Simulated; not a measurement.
# Computed properties of RbAgI2 (ordering on rocksalt)

All numbers come from a PAW code. All values are calculated for a non-magnetic cell, which may be hypothetical.

RbAgI2, ordered on the rocksalt lattice (R-3m) with 4 atoms a cell, relaxed with r2SCAN. The symmetry is R-3m (No. 166, trigonal); a = 4.671 Å, c = 24.011 Å in the conventional setting, 37.81 Å³ an atom. Rb has 6 I at 3.61 Å; Ag has 6 I at 3.14 Å; I has 3 Ag at 3.14 Å and 3 Rb at 3.61 Å.

```xyz
4
Lattice="2.3357 1.3485 8.0037 -2.3357 1.3485 8.0037 0.0000 -2.6970 8.0037" Properties=species:S:1:pos:R:3 pbc="T T T"
Rb    2.3357    1.3485    8.0037
Ag    0.0000    0.0000   12.0055
I     0.0000    0.0000    5.6008
I     0.0000    0.0000   18.4102
```

Relaxed lattice by functional, symmetry kept:
```tsv
functional	k mesh	a (Å)	c (Å)	volume (Å³/atom)
PBE	6×6×6	4.738	23.954	38.80
r2SCAN	6×6×6	4.671	24.011	37.81
```

Gaps on the r2SCAN cell, each the least over its mesh and the special points:

| level | k mesh | gap (eV) | kind | edges | least direct gap (eV) |
| --- | --- | --- | --- | --- | --- |
| PBE | 6×6×6 | 2.18 | indirect | T → Γ | 2.30 |
| PBE+SOC | 6×6×6 | 1.95 | indirect | T → Γ | 2.08 |
| r2SCAN | 6×6×6 | 2.77 | indirect | T → Γ | 2.88 |
| HSE06 | 4×4×4 | 3.34 | indirect | T → Γ | 3.46 |
| PBE0 | 4×4×4 | 4.01 | indirect | T → Γ | 4.13 |

PBE: smearing of 0.02 eV; the others have fixed occupations.
Wave cutoffs: 420 eV, 500 eV (r2SCAN).

With HSE06 the valence top lies at T and the conduction bottom at Γ, 3.34 eV higher; the smallest vertical gap, at Γ, is 3.46 eV. Spin-orbit coupling changes the PBE gap by -0.24 eV, to 1.95 eV.

r2SCAN covers 51 % of the step from PBE to HSE06, while HSE06 needs about 13 times r2SCAN's cost (on a coarser mesh). Spin-orbit coupling moves the least or the direct gap by up to 0.24 eV, so it has to be included where a tenth of an eV counts. All these functionals give a gap of the same kind, indirect.

Only the levels marked +SOC include spin-orbit coupling.

Cost: 7 timed runs behind this (inputs of 4 atoms) took 11 s to 3.4 min of wall time each (median 60 s), on 2 threads of Arm Neoverse V1. For example: PBE band structure, 11 s; r2SCAN single point, 16 s; PBE relaxation, 30 s; r2SCAN relaxation, 63 s; PBE0 single point, 3.4 min; HSE06 single point, 3.4 min. Launch command: `dft run input.yaml --threads 2 --pin off --max-ram 2211MiB --backend cpu --events-out ev --progress --plain --runs-dir out`. Each time covers all that its run computed. The hosts were shared with other jobs. The program was a development build.
